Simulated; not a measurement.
System: CsCu$_{2}$Br$_{3}$ (parent space group No. 63, strained and rattled), 12 atoms in the cell.

Computed with an electronic-structure code, PBE, all-electron LAPW, point nucleus.

k-mesh 2×2×2 Γ-centred; Fermi–Dirac smearing of 0.15 eV; no spin polarisation; no spin–orbit coupling.

```xyz
12
Lattice="0.0109 0.0757 5.5497 5.1644 -6.2312 -0.0764 5.1532 6.2222 0.0964" Properties=species:S:1:pos:R:3:forces:R:3 pbc="T T T" pressure_GPa=1.41
Cs    7.5202   -2.9070    5.3755   -0.0632    0.0133   -0.1101
Cs    7.4090    1.4946    2.5562    0.0653   -0.0545    0.0821
Cu    3.8366   -0.7385    1.1820    0.1542   -0.1572   -0.0380
Cu    0.8079   -0.7336    3.9099   -0.1163   -0.0319   -0.0705
Cu    0.7452   -0.8090    1.1756    0.1246    0.0856    0.0699
Cu    3.7615   -0.7649    3.8860    0.1089    0.0217    0.1831
Br    2.2953   -2.1651    5.4148    0.1205   -0.2658   -0.2558
Br    2.3678    0.7013    2.5121   -0.3260    0.3804    0.1747
Br    5.2556    0.6721    5.3113    0.0359    0.1098   -0.0813
Br    4.5776    3.9511    2.5813   -0.0874   -0.1505    0.4734
Br    5.1878   -2.2375    2.6141    0.1304   -0.2214   -0.0834
Br    9.7461    0.6895    5.4003   -0.1468    0.2705   -0.3440
```

Forces are in eV/Å.

```
Largest force : 0.531 eV/Å on Br8
```

The k-mesh is modest, so these values aren't fully converged in k.
